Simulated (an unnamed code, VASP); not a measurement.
Two plane-wave programs on ZrS2

The input POSCAR:

```
ZrS2
1.0
    1.8394582235      1.0620117005      5.9893517699
   -1.8394582235      1.0620117005      5.9893517699
    0.0000000000     -2.1240234010      5.9893517699
Zr S
1 2
Direct
    0.0000000000      0.0000000000      0.0000000000
    0.2532313292      0.2532313292      0.2532313292
    0.7467686708      0.7467686708      0.7467686708
```

INCAR.step1

```
PREC = Accurate
ENCUT = 520
EDIFF = 1E-5
ISMEAR = 0
SIGMA = 0.01
LREAL = False
LASPH = True
NELM = 100
ALGO = Normal
ISIF = 2
LWAVE = True
LCHARG = False
NBANDS = 19
GGA = PE
```

The input INCAR.step2:

```
PREC = Accurate
ENCUT = 520
EDIFF = 1E-6
ISMEAR = 0
SIGMA = 0.01
LREAL = False
LASPH = True
NELM = 100
ALGO = Normal
ISIF = 2
LWAVE = False
LCHARG = False
GGA = PE
LHFCALC = True
HFSCREEN = 0.2079
PRECFOCK = Normal
NBANDS = 19
ISTART = 1
```

File KPOINTS:

```
Automatic mesh
0
Gamma
  4 4 4
```

Input for the unnamed code:

```yaml
crystal:
  lattice:
    - [1.8394582235, 1.0620117005, 5.9893517699]
    - [-1.8394582235, 1.0620117005, 5.9893517699]
    - [0.0, -2.124023401, 5.9893517699]
  atoms:
    - { symbol: Zr, position: [0.0, 0.0, 0.0] }
    - { symbol: S, position: [0.2532313292, 0.2532313292, 0.2532313292] }
    - { symbol: S, position: [0.7467686708, 0.7467686708, 0.7467686708] }
kpoints:
  mp_grid: { grid: [4, 4, 4] }
hamiltonian:
  xc: hse06
scf:
  occupations: { method: fixed }
  n_extra_bands: 4
output:
  forces: true
  stress: true
  eigenvalues: true
  write_density: true
  write_potential: true
  elf: true
  volumetric_format: npy
```

The cell was built by a generator and needn't be a form met in nature.

Alike in both runs: task single point; functional HSE06; k mesh 4 × 4 × 4; no spin polarisation.

|  | VASP | unnamed code |
| --- | --- | --- |
| version | VASP 6.6.1 | unnamed code |
| potentials or method | VASP PAW PBE potentials, release 64 (Zr_sv, S) | plane waves, PAW |
| plane-wave cutoff (eV) | 520 | 420 |
| occupations | gaussian, width 0.01 eV | fixed |
| valence electrons in the cell | 24 | 24 |

The unnamed code gave:

- gap on the k mesh at the Fermi level (eV): 1.62
- pressure (GPa): 0.3
- largest component of the traceless stress (GPa): 0.10
- rms of the force components (eV/Å): 0.088

Task: Estimate VASP's values.

Result: gap on the k mesh at the Fermi level (eV): 1.61; pressure (GPa): 0.2; largest component of the traceless stress (GPa): 0.15; rms of the force components (eV/Å): 0.088.

Atom by atom the forces differ by 0.000 eV/Å (rms over components). The unnamed code warned: «stress_exchange_threshold_loose».

Caveats: the k mesh is coarse (spacing up to 0.50 Å⁻¹), so the values aren't converged, least of all with exact exchange; the PAW data sets were made with another functional, which shifts forces and pressure a little (VASP). A k mesh can miss the band edges.

How long it took:

|  | unnamed code | VASP |
| --- | --- | --- |
| wall time | 17 s | not given |
| run on | 4 threads | 1 core |
| processor | not recorded | Intel Xeon Platinum 8488C (Sapphire Rapids) |
| launch command | `dft run input.yaml --threads 4 --pin off --max-ram 3686MiB --backend cpu --events-out ev --progress --plain --runs-dir out` | `mpirun -np 1 vasp_std > vasp.out` |

Each time is that of a single run on a host shared with other jobs, which can slow it. A time includes anything else that the run computed. The unnamed code was a development build. These times show the scale of the cost.
